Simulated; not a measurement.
# Calculated XPS core lines for YAs

Cell: a COD entry whose atoms were relaxed with PBE, the cell held, repeated to a supercell; a hole's nearest image is 8.2 Å away.

Space group Fm-3m (No. 225); a = 5.7860 Å.

```
site  Wyckoff  site symmetry       x       y       z
  Y1       4a           m-3m  0.0000  0.0000  0.0000
 As9       4b           m-3m  0.5000  0.5000  0.5000
```

One atom of each set is listed; the run and its k-mesh use a cell of 16 atoms with edges of 8.18, 8.18, 8.18 Å.

Level of theory: DFT, PBE, plane waves and PAW, scalar-relativistic, 420 eV cutoff, Γ-centred 4×4×4 k-points, Fermi–Dirac smearing 0.05 eV.

Each value is a total-energy difference between the cell with one core hole and the ground state (ΔSCF), counted from the Fermi energy. The valence electrons get no spin in the cell with the hole, so they can't polarise against the unpaired core electron; that puts absolute values high, by some tenths of an eV and in some cases by about 1 eV.

**Question.** Give the Y 3d, As 3d lines of each distinct site.

**Answer.** 

| line | atom | first shell | E_B (eV) | j = l + ½ / j = l − ½ (eV) |
| --- | --- | --- | --- | --- |
| Y 3d | 1 | 6 As at 2.89 Å | 155.3 | 154.5 / 156.6 |
| As 3d | 9 | 6 Y at 2.89 Å | 40.1 | 39.8 / 40.5 |

For p, d and f shells E_B is the weighted mean of the two lines, whose splitting comes from the free atom's Dirac orbitals.

Absolute PBE values can be off by an eV or more, and the 3d and 4f lines of heavy atoms by several eV. Multiplets, satellites and widths aren't calculated.

The run took 45 s of wall time (45 s of CPU time) and 0.91 GiB at its peak, on 1 thread of Intel Xeon 6975P-C (Granite Rapids) (x86_64; 48 cores open to the job, memory cap 2.5 GiB, no GPU), a shared host with a load of 0.3 a core.
